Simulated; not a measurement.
Recipe of this trial structure of Ge₂Pt₃: random cell by space group and Wyckoff sites (Fmm2, No. 42). Its size is a rough estimate.

```cif
data_structure
_symmetry_space_group_name_H-M 'Fmm2'
_symmetry_Int_Tables_number 42
_cell_length_a 7.8539
_cell_length_b 9.5305
_cell_length_c 4.5400
_cell_angle_alpha 90.000
_cell_angle_beta 90.000
_cell_angle_gamma 90.000
_cell_volume 339.83
loop_
_atom_site_label
_atom_site_type_symbol
_atom_site_symmetry_multiplicity
_atom_site_Wyckoff_symbol
_atom_site_fract_x
_atom_site_fract_y
_atom_site_fract_z
_atom_site_occupancy
Ge1 Ge 8 b 0.75000 0.25000 0.57005 1
Pt1 Pt 8 c 0.00000 0.26760 0.63407 1
Pt2 Pt 4 a 0.00000 0.00000 0.84539 1
```

Theory: DFT PBE, scalar-relativistic, plane waves, PAW. Cutoff 420 eV, Gaussian smearing, Γ-centred meshes. Cell and atoms relax first on a coarse mesh and then on a finer one. In between, the cell is made exact in the group found at 0.06 Å. In metals the finer mesh still leaves noise of several meV/atom or more. The steps can't lower the symmetry of their start. No spin polarisation.

A guess keeps its type if space group and coordination stay and the shape of the cell changes little (axis ratios within about 15 %, angles within 6°); the volume may change.

Question: Will the relaxed cell still be of the starting type?

Answer: It doesn't keep its type. The symmetry goes from Fmm2 (No. 42) to Fmmm (No. 69). The volume per atom grows by 5.0 %, from 17.0 to 17.8 Å³. The shortest distance goes from 1.99 Å (Ge–Pt) to 2.56 Å (Ge–Pt). Counting neighbours within 15 % of an atom's shortest distance, the start has Ge 4, Pt 2/4 and the end Ge 6, Pt 8/14. In detail, at the end around Ge lie 4 Pt at 2.56 Å, 2 Ge at 2.62 Å and 4 Pt at 3.20 Å; around Pt on a site of symmetry m2m lie 4 Ge at 2.56 Å and 6 Pt at 2.65–3.00 Å; Pt on a site of symmetry mmm is surrounded by 6 Pt at 2.79–2.93 Å and 8 Ge at 3.20 Å.

```
Ge Pt
1.0
     0.00000    4.11406    4.13939
     2.61849    0.00000    4.13939
     2.61849    4.11406    0.00000
Ge Pt
2 3
Direct
  0.25000 0.25000 0.25000
  0.75000 0.75000 0.75000
  0.16077 0.83923 0.16077
  0.83923 0.16077 0.83923
  0.50000 0.50000 0.50000
```

Formation energies are uncorrected and refer to the elements' standard structures at the same level.

Question: At what energy does it end?

Answer: −0.01 eV/atom. The formation energy is too near zero to say whether this cell lies below the elements.

The last run used a 10×10×10 mesh for its 5-atom cell and Gaussian smearing of 0.10 eV. For metals, differences of a few meV/atom aren't resolved. Spin–orbit coupling, which can matter for Pt, is left out. A structure relaxed within its symmetry needn't be a true minimum.

In counts of neighbours, a slash parts the counts of unlike sites.

Wall time of the runs with 5 atoms in the input, where recorded: PBE single point, 5.8 s; PBE cell relaxation (2 runs), 72 s to 1.9 min each. They ran on 4 threads of Intel Xeon at 2.7 GHz. Launch command: `dft run input.yaml --threads 4 --pin off --max-ram 8192MiB --backend cpu --events-out ev --progress --plain --runs-dir out`. The times give a sense of scale, and aren't a controlled comparison. The hosts were shared with other jobs. The program was a development build.
